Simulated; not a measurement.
input.yaml

```yaml
crystal:
  lattice:
    - [3.0519306036, 0.0, 0.0]
    - [0.0, 3.0519306036, 0.0]
    - [0.0, 0.0, 3.0519306036]
  atoms:
    - { symbol: Sn, position: [0.0, 0.0, 0.0] }
hamiltonian:
  xc: r2scan
  pseudopotentials:
    kind: paw
    paw:
      Sn: "pseudopotentials/Sn.paw"
basis:
  ecutwfc: 500
  fft_grid_basis: typed
kpoints:
  mp_grid: { grid: [12, 12, 12], shift: [0, 0, 0] }
magnetization:
  spin_polarized: false
scf:
  occupations: { method: fermi_dirac, width: 0.1 }
  lower_state_search: "off"
output:
  stress: true
```

and its output:

```
Engine: dft, x86_64-unknown-linux-gnu
Pseudopotentials: kind: paw
Pseudopotential: Sn, paw, valence charge 14, recommended cutoff 500 eV (meta_gga) 
Functional definition: r2SCAN
  parameter k0 = 0.174
  parameter k1 = 0.065
  parameter a1 = 4.9479
  exchange = r2scan_x(k0 = k0, k1 = k1, a1 = a1)
  correlation = r2scan_c
Crystal: 1 atoms, lattice volume = 28.427 Å³
Basis set: ecut = 500 eV, 739 PW (Γ), exchange–correlation on 96×96×96 points (64 copies of the dense FFT grid, shifted against one another)
Bands: 11, of which v1, the nominal top of the filled ones, is band 7 counted from 1 (6 counted from 0)
Symmetry: 48 space group operations
Space group: Pm-3m (ITA 221), of the structure as read, at distance tolerance 3.1e-5 Å
k-points: 84 of 1728
Non-local potential: Sn, projectors of the file, l = 0: 2, l = 1: 2, l = 2: 2, l = 3: 2
PAW form: soft (Blöchl's): semilocal exchange-correlation on the pseudo side does not see the compensation charge
PAW frozen core: Sn, regenerated for the run's functional (the file was generated under x = pbe(κ = 0.804, μ = 0.2195149727645171), c = pbe(β = 0.06672455060314922))
PAW one-centre angular grid: Sn, 590 points (default); XC on 249 of its mesh's 2787 points in the sphere
Initial density: superposition of atomic densities (neutral atoms: chi_scale 0, normalization atom), corrected by the library's trained network
Initial wavefunctions: pseudopotential atomic-orbital guess
Functional: x = r2scan, c = r2scan; τ floored in thin density (d = 2e-4 eV/Å³)
SCF iter   1: F=-6038.492291 eV  HF=-6038.485542 eV  |F-HF|=6.75e-3  |Δ(HF+E_count)|=         —  Δρ=4.85e-3  dr2=2.77e-3  dr2_τ=8.87e-4  ethr=1.77e-3  ⟨swp⟩=5.1  Hψ=5618  notcnv=0
SCF iter   2: F=-6038.492767 eV  HF=-6038.492861 eV  |F-HF|=9.33e-5  |Δ(HF+E_count)|=   7.32e-3  Δρ=2.48e-3  dr2=7.50e-4  dr2_τ=1.56e-5  ethr=1.98e-5  ⟨swp⟩=2.9  Hψ=2420  notcnv=0  defer=3
SCF iter   3: F=-6038.492864 eV  HF=-6038.492861 eV  |F-HF|=3.04e-6  |Δ(HF+E_count)|=   4.27e-7  Δρ=3.46e-4  dr2=1.78e-5  dr2_τ=1.25e-6  ethr=5.36e-6  ⟨swp⟩=2.2  Hψ=1160  notcnv=0  defer=3
SCF iter   4: F=-6038.492866 eV  HF=-6038.492865 eV  |F-HF|=1.32e-6  |Δ(HF+E_count)|=   3.90e-6  Δρ=7.64e-5  dr2=1.47e-6  dr2_τ=1.93e-8  ethr=1.27e-7  ⟨swp⟩=2.0  Hψ=1093  notcnv=0  defer=3
iter 5 did not close the SCF: its close was put off for the readings that it lacked (scf_convergence_deferred on its scf_iter line)
SCF iter   5: F=-6038.492866 eV  HF=-6038.492866 eV  |F-HF|=1.48e-8  |Δ(HF+E_count)|=   1.51e-6  Δρ=1.28e-5  dr2=6.70e-8  dr2_τ=3.20e-10  ethr=1.05e-8  ⟨swp⟩=2.8  Hψ=1447  notcnv=0  defer=3
SCF iter   6: F=-6038.492866 eV  HF=-6038.492866 eV  |F-HF|=5.55e-11  |Δ(HF+E_count)|=   2.71e-8  Δρ=1.69e-6  dr2=4.99e-10  dr2_τ=6.49e-12  ethr=4.78e-10  ⟨swp⟩=2.8  Hψ=3432  notcnv=0
SCF 1 converged in 6 iterations: F = -6038.492866 eV  dr2 = 4.99e-10
SCF converged after 6 iterations
Free energy (F): -6038.492866 eV
Harris-Foulkes:  -6038.492866 eV  (|F-HF|=5.55e-11)
Internal energy: -6038.469363 eV  (E = F + TS)
E sigma→0 (E₀):  -6038.481115 eV
Entropy (-TS):   -0.023503 eV (-23.503 meV/atom)
Fermi energy:    9.945685 eV
--- Per-component energies (eV) ---
  E_band       = -100.807661
  E_kinetic    = 186.347609
  E_local      = -901.248555  (includes V_loc(G=0)·N_el)
  E_nonlocal   = -32.777679
  E_hartree    = 554.330934
  E_xc         = -374.543836
  E_vxc        = -104.358742  (∫ρ·V_xc dr)
  E_paw        = -4159.390918  (= ΣΔE_a)
  E_vpaw       = -364.087938  (= ΣTr[D̂ρ^β])
  E_aug_tail   = -0.000000  (compensation charges beyond the density's cutoff)
  E_vtau       = 6.656703  (kinetic-family band-sum trace: ∫τ·v_τ [+ j·A + Jᵃ·Aᵃ] dr)
  E_ewald      = -1311.922238
  E_core_change = 0.735320  (= ΣΔE_core)
  E_smearing   = -0.023503  (= −TS)
  E_closure    = -0.000000  (closes the sum)
  Σ components = -6038.492866   (vs F -6038.492866, Δ=0.00e0)
--- Stress (GPa, compression-positive) ---
        0.324981       0.000000       0.000000
        0.000000       0.324981       0.000000
        0.000000       0.000000       0.324981
  P = ⅓ Tr σ = 0.3250 GPa (3.250 kbar)
```

Command:

```sh
dft run input.yaml --threads 1 --pin off --max-ram 3584MiB --backend cpu --events-out ev --progress --plain --runs-dir out
```

On 1 thread of Intel(R) Xeon(R) Platinum 8259CL CPU @ 2.50GHz (Skylake/Cascade Lake) (shared host) this took about 3.9 s of wall time and 3.9 s of CPU time.
